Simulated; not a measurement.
# Convergence of LaBi

```yaml
crystal:
  lattice:
    - [0.00000, 3.70368, 3.70368]
    - [3.70368, 0.00000, 3.70368]
    - [3.70368, 3.70368, 0.00000]
  atoms:
    - { symbol: La, position: [0.00000, 0.00000, 0.00000] }
    - { symbol: Bi, position: [0.25000, 0.25000, 0.25000] }
```

Atom numbers follow the list: La1, Bi2.

The structure comes from a relaxation in the same program, started in the zincblende type, and has space group F-43m. Whether it is a known phase or the ground state wasn't checked.

No spin–orbit coupling, which matters for the heavy atoms here.

These are results of DFT, PBE, all-electron LAPW, scalar-relativistic, not measurements.

The runs use a Γ-centred 10×10×10 k mesh, Fermi–Dirac smearing of 0.05 eV, basis error target 1 meV/atom, no spin polarisation. One setting is then changed at a time.

| basis error target (meV/atom) | free energy less the base's (meV/atom) | P (GPa) | gap on the mesh (eV) | cutoff chosen (eV) |
| --- | --- | --- | --- | --- |
| 1 (base) | 0.0 | 0.01 | 1.248 | 172 |
| 3 | ? | 0.02 | 1.248 | 151 |
| 10 | ? | 0.03 | 1.247 | 129 |
| 30 | 11.1 | 0.06 | 1.247 | 110 |
| 0.1 | -0.3 | 0.01 | 1.248 | 220 |

Give the missing entry: row "10", column "free energy less the base's (meV/atom)".

3.2.

What belongs in the row "3", column "free energy less the base's (meV/atom)"?

0.7.

Timing: 5 timed runs behind this (inputs of 2 atoms) needed 21 to 71 s of wall time each (median 30 s), on one thread (processor not recorded). Launch command of the longest: `dft run input.yaml --threads 1 --pin off --max-ram 2048MiB --backend cpu --events-out ev --progress --plain --runs-dir out`. The program was a development build.
